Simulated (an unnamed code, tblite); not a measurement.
SrBr$_{2}$: GFN2-xTB, run from Python

These are simulated results from tblite 0.8.0, not measurements. The cell was built from a prototype and was relaxed with r2SCAN in plane waves (unnamed code). It may be hypothetical. It is a single sheet, repeated along a and b, with vacuum along c. All runs are without spin polarisation.

The sheet's in-plane cell has a = 4.345 Å, b = 4.345 Å (γ = 120.0°), and its outermost atoms lie 3.60 Å apart along the normal. Sr is surrounded by 6 Br at 3.09 Å; Br is surrounded by 3 Sr at 3.09 Å.

tblite solves periodic systems at the zone centre alone, so the script builds a cluster of 3×3×1 conventional cells (27 atoms), which folds in a coarse mesh of k points.

The script, run.py:

```python
import json
from ase import Atoms
from ase.build import make_supercell
from ase.units import Bohr, GPa, Hartree
from tblite.interface import Calculator

atoms = Atoms(['Sr', 'Br', 'Br'],
              cell=[[4.34502, 0.0, 0.0], [-2.17251, 3.762898, -0.0], [0.0, -0.0, 31.678804]],
              scaled_positions=[[0.333333, 0.666667, 0.284102], [0.666667, 0.333333, 0.340865], [0.666667, 0.333333, 0.227338]],
              pbc=True)
cluster = make_supercell(atoms, [[3, 0, 0], [0, 3, 0], [0, 0, 1]])
calc = Calculator('GFN2-xTB', cluster.numbers, cluster.positions / Bohr, lattice=cluster.cell[:] / Bohr, periodic=cluster.pbc)
calc.set('temperature', 0.02 / Hartree)
calc.set('max-iter', 150)
res = calc.singlepoint()
levels = res.get('orbital-energies') * Hartree
nv = round(res.get('orbital-occupations').sum() / 2)
cells = len(cluster) // len(atoms)
out = {'energy_per_cell': res.get('energy') * Hartree / cells, 'homo': levels[nv - 1], 'lumo': levels[nv],
       'stress': (-res.get('virial') * Hartree / cluster.get_volume() / GPa).tolist(), 'charges': res.get('charges')[:len(atoms)].tolist(), 'electrons': 2 * nv / cells}
json.dump(out, open('results.json', 'w'))
for key, value in out.items():
    print(key, value)
```

Command: `python run.py`.

What it printed:

```
------------------------------------------------------------
  cycle        total energy    energy error   density error
------------------------------------------------------------
      1     -75.54518110645  -7.5566747E+01   6.2201829E-01
      2     -79.16381150676  -3.6186304E+00   1.2495355E+00
      3     -78.70832167728   4.5548983E-01   1.6030703E+00
      4     -78.75455713473  -4.6235457E-02   7.0921195E-01
      5     -79.04189342855  -2.8733629E-01   6.1136721E-01
      6     -79.71892296646  -6.7702954E-01   5.0672984E-02
      7     -79.74157579308  -2.2652827E-02   3.4838050E-02
      8     -79.75026782114  -8.6920281E-03   2.3201446E-02
      9     -79.75235564475  -2.0878236E-03   1.4886894E-03
     10     -79.75235484177   8.0297690E-07   1.9015005E-03
     11     -79.75234744302   7.3987494E-06   2.0535750E-03
     12     -79.75234908471  -1.6416914E-06   1.8716038E-03
     13     -79.75235175707  -2.6723572E-06   1.5801935E-03
     14     -79.75235156919   1.8787840E-07   1.6098968E-03
     15     -79.75235504573  -3.4765366E-06   1.0558949E-03
     16     -79.75235758297  -2.5372433E-06   5.6559935E-04
     17     -79.75235845901  -8.7603699E-07   2.4524516E-04
     18     -79.75235865742  -1.9840911E-07   4.8599870E-05
     19     -79.75235866316  -5.7416827E-09   2.6389763E-05
     20     -79.75235866547  -2.3124755E-09   4.5699548E-06
------------------------------------------------------------

energy_per_cell -241.13024644443644
homo -12.754863875331447
lumo -7.236602506288646
stress [[0.22138569423536353, -8.692194934600817e-06, -1.2183706715742044e-10], [-8.692194934606642e-06, 0.22137540766018024, 6.660538164114298e-11], [-1.2183706403197686e-10, 6.660538395959154e-11, -0.30999879839543365]]
charges [0.6646484421226853, -0.33232375523582286, -0.332324153349274]
electrons 16.0
```

The cycle table is in hartree for the whole cluster, and the lines after it are in eV (the energy for one cell). The printed stress is in GPa and positive in compression, and the pressure is its mean diagonal, here averaged over the vacuum too.

GFN2-xTB gives a gap of 5.52 eV. On the same cell, plane-wave PBE (unnamed code, 12×12×1 k points and the special points) gives a gap of 4.44 eV and r2SCAN a gap of 4.86 eV; on shared hosts these took about 25 and 57 core-seconds on the 3-atom cell. Semilocal gaps usually lie below measured ones. xTB was fitted to molecules, so gaps, charges and pressures of solids can be far off, and the gap also depends on the size of the cluster.

xTB was fitted mostly to molecules, and a small cluster samples few k points, so gaps, pressures and kinks along a curve can be far from a solid's.

Spin-orbit coupling is left out.
